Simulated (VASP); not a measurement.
# Settings for MnO: cohesive energy

MnO, Fm-3m (no. 225), 2 atoms in the cell. PBEsol; PAW potentials Mn_pv, O (PBE set). VASP 6.6.1.

Wanted: cohesive energy within 0.01 eV/atom.

Starting geometry: cell relaxed first with the same functional.

The series start from Cutoff ENCUT (eV): 525; box of the atom (Å): 12; SIGMA of the atom: 0.002; k spacing (1/Å): 0.2; SIGMA of the crystal: 0.1; PREC: Accurate; LASPH: .TRUE.. Each series keeps the choices made before it, and each single choice may use up half of a tolerance. Times cover all steps of a run.

## Cutoff ENCUT (eV)

| Cutoff ENCUT (eV) | Cohesive energy (eV/atom) |
|---|---|
| 400 | 5.135 |
| 460 | 5.124 |
| 525 | 5.121 |
| 725 (reference) | 5.124 |

Chosen: 460, the loosest value from which every tighter one stays within half of the tolerance.

## Box of the atom (Å)

| Box of the atom (Å) | Cohesive energy (eV/atom) |
|---|---|
| 8 | 5.102 |
| 10 | 5.122 |
| 12 | 5.124 |
| 15 (reference) | 5.125 |

Chosen: 10.

## SIGMA of the atom

| SIGMA of the atom | Cohesive energy (eV/atom) | Time (s) |
|---|---|---|
| 0.1 | 5.122 | 91 |
| 0.05 | 5.122 | 85 |
| 0.01 | 5.122 | 98 |
| 0.002 (reference) | 5.122 | 73 |

Chosen: 0.1.

## k spacing (1/Å)

| k spacing (1/Å) | Cohesive energy (eV/atom) | Time (s) |
|---|---|---|
| 0.4 | 5.128 | 87 |
| 0.3 | 5.120 | 89 |
| 0.2 | 5.122 | 91 |
| 0.11 (reference) | 5.122 | 108 |

Chosen: 0.3.

## SIGMA of the crystal

| SIGMA of the crystal | Cohesive energy (eV/atom) | Time (s) |
|---|---|---|
| 0.4 | 5.120 | 88 |
| 0.2 | 5.120 | 89 |
| 0.1 | 5.120 | 89 |
| 0.05 (reference) | 5.120 | 89 |

Chosen: 0.4.

These runs use the 9 × 9 × 9 mesh, and narrower widths need denser meshes.

## PREC

| PREC | Cohesive energy (eV/atom) | Time (s) |
|---|---|---|
| Accurate | 5.120 | 88 |
| Normal | 5.120 | 44 |

Chosen: Normal, the fastest of those that stay within half of the tolerance.

## LASPH

| LASPH | Cohesive energy (eV/atom) |
|---|---|
| .TRUE. | 5.120 |
| .FALSE. | 5.129 |

Chosen: .TRUE..

## All choices together

| Input | Cohesive energy (eV/atom) | Time (s) |
|---|---|---|
| program defaults with spin kept, a smaller box and a coarser mesh (naive) | 5.244 | 8.2 |
| chosen settings | 5.120 | 44 |
| reference settings throughout | 5.124 | 550 |

The tolerance is met.

## The input

INCAR.step1:
```
PREC     = Normal         # precision mode
ENCUT    = 460            # plane-wave cutoff, eV
EDIFF    = 1E-6           # SCF threshold, eV
ISMEAR   = 0              # smearing method
SIGMA    = 0.1            # smearing width, eV
LREAL    = F              # projectors in reciprocal space
LASPH    = T              # aspherical terms in the spheres
ALGO     = All            # electronic algorithm
NELM     = 300            # most SCF steps
LWAVE    = F              # write WAVECAR
LCHARG   = F              # write CHGCAR
GGA      = PS             # functional
ISYM     = 0            
ISPIN    = 2              # spin polarisation
MAGMOM   = 5              # initial moments
ISEARCH  = 1            
LMAXMIX  = 4              # l up to which the mixer works
NBANDS   = 12             # bands
```

INCAR.step2, as INCAR.step1 but for:
```
- MAGMOM = 5
- NBANDS = 12
+ MAGMOM = 2
+ NBANDS = 9
```

INCAR.step3:
```
PREC     = Normal         # precision mode
ENCUT    = 460            # plane-wave cutoff, eV
EDIFF    = 1E-6           # SCF threshold, eV
ISMEAR   = 1              # smearing method
SIGMA    = 0.4            # smearing width, eV
LREAL    = F              # projectors in reciprocal space
LASPH    = T              # aspherical terms in the spheres
ALGO     = Normal         # electronic algorithm
NELM     = 120            # most SCF steps
LWAVE    = F              # write WAVECAR
LCHARG   = F              # write CHGCAR
GGA      = PS             # functional
KPAR     = 4            
ISPIN    = 2              # spin polarisation
MAGMOM   = 4 0            # initial moments
LMAXMIX  = 4              # l up to which the mixer works
LORBIT   = 11             # projections on sites
```

KPOINTS.step1:
```
Automatic mesh
0
Gamma
  1 1 1
  0 0 0
```

KPOINTS.step3:
```
Automatic mesh
0
Gamma
  9 9 9
  0 0 0
```

POSCAR.step1:
```
Mn
1.0
   10.0000000000      0.0000000000      0.0000000000
    0.0000000000     10.4000000000      0.0000000000
    0.0000000000      0.0000000000     10.8000000000
Mn
1
Direct
    0.5000000000      0.5000000000      0.5000000000
```

POSCAR.step2:
```
O
1.0
   10.0000000000      0.0000000000      0.0000000000
    0.0000000000     10.4000000000      0.0000000000
    0.0000000000      0.0000000000     10.8000000000
O
1
Direct
    0.5000000000      0.5000000000      0.5000000000
```

POSCAR.step3:
```
MnO
1.0
    3.0665112937      0.0000000000      0.0000000000
    1.5332556468      2.6556766813      0.0000000000
    1.5332556468      0.8852255604      2.5037959867
Mn O
1 1
Direct
    0.0000000000      0.0000000000      0.0000000000
    0.5000000000      0.5000000000      0.5000000000
```

Commands (each step's output is kept before the next begins):
```
cat potpaw_PBE.64/Mn_pv/POTCAR > POTCAR
cp INCAR.step1 INCAR
cp KPOINTS.step1 KPOINTS
cp POSCAR.step1 POSCAR
mpirun -np 4 vasp_gam > vasp.out
cat potpaw_PBE.64/O/POTCAR > POTCAR
rm WAVECAR CHG
cp INCAR.step2 INCAR
cp POSCAR.step2 POSCAR
mpirun -np 4 vasp_gam > vasp.out
cat potpaw_PBE.64/Mn_pv/POTCAR potpaw_PBE.64/O/POTCAR > POTCAR
rm WAVECAR CHG
cp INCAR.step3 INCAR
cp KPOINTS.step3 KPOINTS
cp POSCAR.step3 POSCAR
mpirun -np 4 vasp_std > vasp.out
```

Limits: The moments start parallel, and no other order was tried; this oxide is antiferromagnetic, which a cell with one metal atom can't hold.

The chosen input took VASP 6.6.1 44 s on 4 cores (Intel Xeon Platinum 8488C (Sapphire Rapids)), a shared host.

## An input that fails: free atom without spin

It runs to its end, but against the unchanged starting input it is off by 3.417 eV/atom in the cohesive energy.

Changes against the starting input:
```
(step 1)
- ISPIN = 2
- MAGMOM = 5
(step 2)
- ISPIN = 2
- MAGMOM = 2
```
